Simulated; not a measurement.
Computed with an electronic-structure code, DFT PBE, scalar-relativistic, plane waves, PAW. All cells share a 420 eV cutoff and Γ-centred k meshes spaced at most about 0.3 Å⁻¹ (about 0.25 or finer for metals, 2π included). No spin polarisation in the final relaxations.

All energies are static (0 K, no zero-point motion). All come from trial cells, and lower structures may exist.

Question: These unrelaxed guesses for Al₃BSb₄ are each relaxed within their symmetry. Order them by the energy at which they end, lowest first.
1.

```
Al B Sb
1.0
     3.95485    0.00000    0.00000
     0.00000    3.95485    0.00000
     0.00000    0.00000   11.18602
Al B Sb
3 1 4
Cartesian
  0.0000 0.0000 8.3895
  1.9774 1.9774 0.0000
  0.0000 0.0000 2.7965
  1.9774 1.9774 5.5930
  1.9774 0.0000 6.9913
  0.0000 1.9774 9.7878
  1.9774 0.0000 1.3983
  0.0000 1.9774 4.1948
```

2.

```
Al B Sb
1.0
     3.94512    0.00000    0.00000
    -1.97256    3.41657    0.00000
     0.00000    0.00000   12.98034
Al B Sb
3 1 4
Cartesian
  1.9726 1.1389 9.7377
  0.0000 2.2777 0.0025
  0.0000 2.2777 6.4926
  1.9726 1.1389 3.2475
  1.9726 1.1389 5.6771
  1.9726 1.1389 12.1673
  0.0000 2.2777 2.4320
  0.0000 2.2777 8.9222
```

3.

```
Al B Sb
1.0
     5.59301    0.00000    0.00000
     0.00000    5.59301    0.00000
     0.00000    0.00000    5.59301
Al B Sb
3 1 4
Direct
  0.50000 0.00000 0.50000
  0.50000 0.50000 0.00000
  0.00000 0.50000 0.50000
  0.00000 0.00000 0.00000
  0.75000 0.25000 0.25000
  0.75000 0.75000 0.75000
  0.25000 0.25000 0.75000
  0.25000 0.75000 0.25000
```

Answer: 3 (ends in P-43m, 0 meV/atom), 1 (ends in P-4m2, 15 meV/atom), 2 (ends in P3m1, 38 meV/atom). Even the lowest end lies +0.07 eV/atom against the elements.

These runs have no spin–orbit coupling, which can matter for Sb. Cells relaxed within their symmetry can be saddle points. Some candidate types were left out of the draw beforehand, so a known form may be missing.

Time and hardware: 3 of the runs behind this (PBE cell relaxation; inputs of 8 atoms) took 91 s to 5.8 min of wall time each, on one thread of Arm Neoverse V1. Launch command: `dft run input.yaml --threads 1 --pin off --max-ram 2560MiB --backend cpu --events-out ev --progress --plain --runs-dir out`. The hosts were shared with other jobs. The program was a development build.
